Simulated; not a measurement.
A crystal relaxed with r2SCAN in a plane-wave code has space group R3m:H (No. 160) and a = 3.263 Å, c = 32.238 Å.

| atom | site | x | y | z |
| --- | --- | --- | --- | --- |
| Xx | 3a | 0.0000 | 0.0000 | 0.0033 |
| Xx | 3a | 0.6667 | 0.3333 | 0.0830 |
| Xx | 3a | 0.3333 | 0.6667 | 0.1628 |
| In | 3a | 0.0000 | 0.0000 | 0.2495 |
| N | 3a | 0.6667 | 0.3333 | 0.0228 |
| N | 3a | 0.3333 | 0.6667 | 0.1025 |
| N | 3a | 0.0000 | 0.0000 | 0.1822 |
| N | 3a | 0.6667 | 0.3333 | 0.2772 |

The r2SCAN gap is direct at Γ: 0.94 eV. HSE06 gives a direct gap of 1.71 eV at Γ. With PBE the gap is 0.61 eV and direct, at Γ. Meshes: r2SCAN 10×10×10, HSE06 6×6×6, PBE 10×10×10.

Q: Which element is Xx?
A. Tl
B. B
C. Ga
D. Al

A: C. Xx is Ga: an ordered 8-atom cell of InGa3N4 on the zincblende lattice (R3m). Ga is surrounded by 4 N at 1.92–1.99 Å; Ga is surrounded by 4 N at 1.94–1.99 Å; Ga is surrounded by 4 N at 1.94–1.98 Å; In is surrounded by 4 N at 2.08–2.17 Å; N is surrounded by 4 Ga at 1.94–1.99 Å; N is surrounded by 3 Ga at 1.98 Å and 1 In at 2.17 Å; N is surrounded by 1 Ga at 1.92 Å and 3 In at 2.08 Å.

Simulation only: spin-unpolarised, and no claim that this is the phase found in nature.

Spin-orbit coupling is left out, which matters wherever the heavy atoms make up the band edges.

Run times: 6 timed runs behind this (inputs of 8 atoms) took 21 s to 6 min of wall time each (median 84 s), on 4 threads of Arm Neoverse V1. Of these: PBE band structure, 21 s; r2SCAN single point, 35 s; r2SCAN relaxation, 81 s; PBE relaxation, 88 s; HSE06 single point, 6 min. This isn't a like-for-like benchmark. The hosts were shared with other jobs. The program was a development build.
